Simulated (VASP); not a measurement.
Runs of VASP 6.6.1 on TiTe. It takes space group F-43m (No. 216, cubic). The conventional cell has a = 6.621 Å, b = 6.621 Å, c = 6.621 Å, α = 90.00°, β = 90.00°, γ = 90.00°. Around Ti (site symmetry -43m) lie 4 Te at 2.87 Å. Te (site symmetry -43m) has 4 Ti at 2.87 Å as nearest neighbours. The cell comes from a database or a generator and needn't be the stable form of this composition.

```csv
task,level,cell,k mesh,cutoff (eV),grid for exact exchange (PRECFOCK),exchange at q = 0,optimiser,mesh quality,gap on the mesh (eV),pressure (GPa),relaxed volume (Å³/atom)
relaxation of cell and atoms,SCAN,relaxed,7 × 7 × 7,600,-,-,-,not flagged,none,0.0,30.00
relaxation of cell and atoms,r2SCAN,relaxed,7 × 7 × 7,600,-,-,-,not flagged,none,0.0,(a)
relaxation of cell and atoms,SCAN0,relaxed,4 × 4 × 4,600,Fast,truncated,-,coarse,none,0.0,29.02
relaxation of cell and atoms,r2SCAN+D4,relaxed,7 × 7 × 7,600,-,-,-,not flagged,none,0.0,29.83
relaxation of the atoms,r2SCAN,"atoms relaxed from: atoms moved at random, drawn with an rms of 0.05 Å",5 × 5 × 5,520,-,-,BFGSLineSearch,not flagged,none,-7.2,-
```

Alike in all rows: potentials or basis VASP PAW PBE potentials, release 64 (Ti_sv, Te); no spin polarisation; smearing gaussian 0.05 eV.

Question: Estimate the missing entries.

Answer: (a) 30.17.

Caveats: some runs use coarse meshes; the PAW data sets were made with another functional, which shifts forces and pressure a little; the volume moved by over 15 % at a fixed basis, so the end points are rough (some runs); pairwise dispersion overbinds metals, which lowers pressure and volume (some runs).

A k mesh can miss the band edges, and the runs leave out spin-orbit coupling on Te.

A gap of «none» marks a metal or a gap under the smearing width.

Wall times with 2 atoms in the input: r2SCAN cell relaxation, 2.9 min; r2SCAN+D4 cell relaxation, 3.3 min; r2SCAN relaxation, 4.3 min; SCAN cell relaxation, 5.2 min; SCAN0 cell relaxation, 25 min. They ran on one MPI rank of Intel Xeon 6975P-C (Granite Rapids). Launch command of the longest: `mpirun -np 1 vasp_std > vasp.out`. The times give a sense of scale, and aren't a controlled comparison. The hosts were shared with other jobs.
